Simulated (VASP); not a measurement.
# WS₂: electric field gradients, by functional and GGA

WS₂, P6_3/mmc (no. 194), 6 atoms in the cell.

| Functional | GGA | LASPH | Vzz of S (V/Å²) | Vzz of W (V/Å²) | Time (s) |
|---|---|---|---|---|---|
| LDA | CA | .True. | -47.77 | -163.11 | 22 |
| PBE | PE | .True. | -46.55 | -157.16 | 29 |
| PBEsol | PS | .True. | -46.87 | -158.29 | 25 |
| RPBE | RP | .True. | -47.14 | -156.65 | 26 |
| r2SCAN | default | .True. | -47.19 | -152.94 | 124 |
| SCAN | default | .True. | -46.62 | -151.19 | 129 |
| TPSS | default | .True. | -45.53 | -160.26 | 109 |
| PBE | PE | .False. | -46.01 | -156.78 | 22 |

Limits: Spin-orbit coupling is left out, which can matter next to heavy atoms.

## Input of the first row

INCAR:
```
SYSTEM = WS2
GGA = CA
PREC = Accurate
ENCUT = 400
EDIFF = 1E-7
LREAL = .False.
LASPH = .True.
ALGO = Normal
NELM = 120
LWAVE = .False.
LCHARG = .False.
ISMEAR = 0
SIGMA = 0.02
KPAR = 4
LEFG = .True.
QUAD_EFG = 0 -67.8
```

KPOINTS:
```
k-points
0
Gamma
  9 9 2
```

POSCAR:
```
WS2
1.0
    3.1800000000      0.0000000000      0.0000000000
   -1.5900000000      2.7539607840      0.0000000000
    0.0000000000      0.0000000000     12.5000000000
W S
2 4
Direct
    0.6666666667      0.3333333333      0.7500000000
    0.3333333333      0.6666666667      0.2500000000
    0.6666666667      0.3333333333      0.3750000000
    0.3333333333      0.6666666667      0.8750000000
    0.6666666667      0.3333333333      0.1250000000
    0.3333333333      0.6666666667      0.6250000000
```

Commands:
```
cat potpaw_LDA.64/W_sv/POTCAR potpaw_LDA.64/S/POTCAR > POTCAR
mpirun -np 4 vasp_std > vasp.out
```

Changes of the last row against the first:
```
- GGA = CA
- LASPH = True
+ GGA = PE
+ LASPH = False
- cat potpaw_LDA.64/W_sv/POTCAR potpaw_LDA.64/S/POTCAR > POTCAR
+ cat potpaw_PBE.64/W_sv/POTCAR potpaw_PBE.64/S/POTCAR > POTCAR
```

VASP 6.6.1 took 22 s on 4 cores (Intel Xeon Platinum 8259CL @ 2.50GHz (Skylake/Cascade Lake)), a shared host.
